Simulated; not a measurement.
**5 guesses for Zr4Ge3Ir and where they end**

Level of theory: DFT PBE, scalar-relativistic, plane waves, PAW. All cells share a 420 eV cutoff and Γ-centred k meshes spaced about 0.3 Å⁻¹ or finer (0.25 for metals, 2π included). No spin polarisation in the final relaxations.

Each guess was relaxed in cell and atoms at zero pressure, within the symmetry of its start. Temperature and zero-point effects are left out. Coordination counts Ge atoms around Ir and Zr (those within 1.25 times the shortest such distance or 1.15 times the sum of covalent radii, 1.27 where that leaves under three; a plus sign parts nearer from farther groups; a slash parts the counts of unlike sites).

```tsv
guess	made from	start group	V start (Å³/atom)	end group	V end (Å³/atom)	coordination at the end	gap on mesh (eV)	E over the lowest end (meV/atom)
1	a cell proposed by chemical analogy	I4/mcm	16.6	I4/mcm	18.4	Zr 6, Ir 4	0	88
2	CrFe3Sb4 type	P-3m1	15.1	?	?	?	?	?
3	a cell proposed by chemical analogy	Pm	16.6	Pm	19.2	Zr 4+1/5/6, Ir 2	0	0
4	a cell proposed by chemical analogy	I4/mcm	16.6	I4/mcm	18.6	Zr 5, Ir 4	0	2
5	a cell proposed by chemical analogy	P6_322	16.6	P6_322	18.8	Zr 5/6, Ir 6	0	92
```

Guess 2 as it starts:

```cif
data_structure
_symmetry_space_group_name_H-M 'P-3m1'
_symmetry_Int_Tables_number 164
_cell_length_a 3.7671
_cell_length_b 3.7671
_cell_length_c 9.8225
_cell_angle_alpha 90.000
_cell_angle_beta 90.000
_cell_angle_gamma 120.000
_cell_volume 120.71
loop_
_atom_site_label
_atom_site_type_symbol
_atom_site_symmetry_multiplicity
_atom_site_Wyckoff_symbol
_atom_site_fract_x
_atom_site_fract_y
_atom_site_fract_z
_atom_site_occupancy
Zr1 Zr 2 d 0.33333 0.66667 0.85982 1
Zr2 Zr 2 d 0.33333 0.66667 0.37591 1
Ge1 Ge 1 b 0.00000 0.00000 0.50000 1
Ge2 Ge 2 c 0.00000 0.00000 0.26041 1
Ir1 Ir 1 a 0.00000 0.00000 0.00000 1
```

Problem. Fill in the missing row: what does this guess relax into, and where does it rank?

Solution. It ends in space group P-3m1 (No. 164), with a = 4.075 Å, c = 11.436 Å, 20.6 Å³/atom and no gap. It lies 94 meV/atom over the lowest end, within the noise of guess 5 and so the highest of the set. Counting Ge atoms around Ir and Zr, this end has Zr 3/6, Ir 2 and the lowest (guess 3) has Zr 4+1/5/6, Ir 2.

```yaml
crystal:
  lattice:
    - [4.07537, 0.00000, 0.00000]
    - [-2.03768, 3.52937, 0.00000]
    - [0.00000, 0.00000, 11.43648]
  atoms:
    - { symbol: Zr, position: [0.33333, 0.66667, 0.87926] }
    - { symbol: Zr, position: [0.33333, 0.66667, 0.37457] }
    - { symbol: Zr, position: [0.66667, 0.33333, 0.12074] }
    - { symbol: Zr, position: [0.66667, 0.33333, 0.62543] }
    - { symbol: Ge, position: [0.00000, 0.00000, 0.50000] }
    - { symbol: Ge, position: [0.00000, 0.00000, 0.24383] }
    - { symbol: Ge, position: [0.00000, 0.00000, 0.75617] }
    - { symbol: Ir, position: [0.00000, 0.00000, 0.00000] }
```

Energies over the elements count from the elements' standard structures at the same level, with no fitted energy shifts.

Problem. Is the lowest end bound against the elements?

Solution. Yes: its formation energy is −0.80 eV/atom. It lies below the elements, which doesn't yet make it stable against other compounds or structures.

The k mesh leaves some 4 meV/atom of noise in the energy of each metallic cell. These runs have no spin–orbit coupling, which can matter for Ir. Cells relaxed within their symmetry can be saddle points. A lower structure may well exist outside this small set. Some candidate types were left out of the draw beforehand, so a known form may be missing.

Run times: 10 of the runs behind this (PBE cell relaxation; inputs of 8 to 16 atoms) took 15 s to 4.8 min of wall time each (median 66 s), on one thread of AMD EPYC 9R45 (Zen 5). Launch command: `dft run input.yaml --threads 1 --pin off --max-ram 2560MiB --backend cpu --events-out ev --progress --plain --runs-dir out`. The hosts were shared, and the program was a development build.
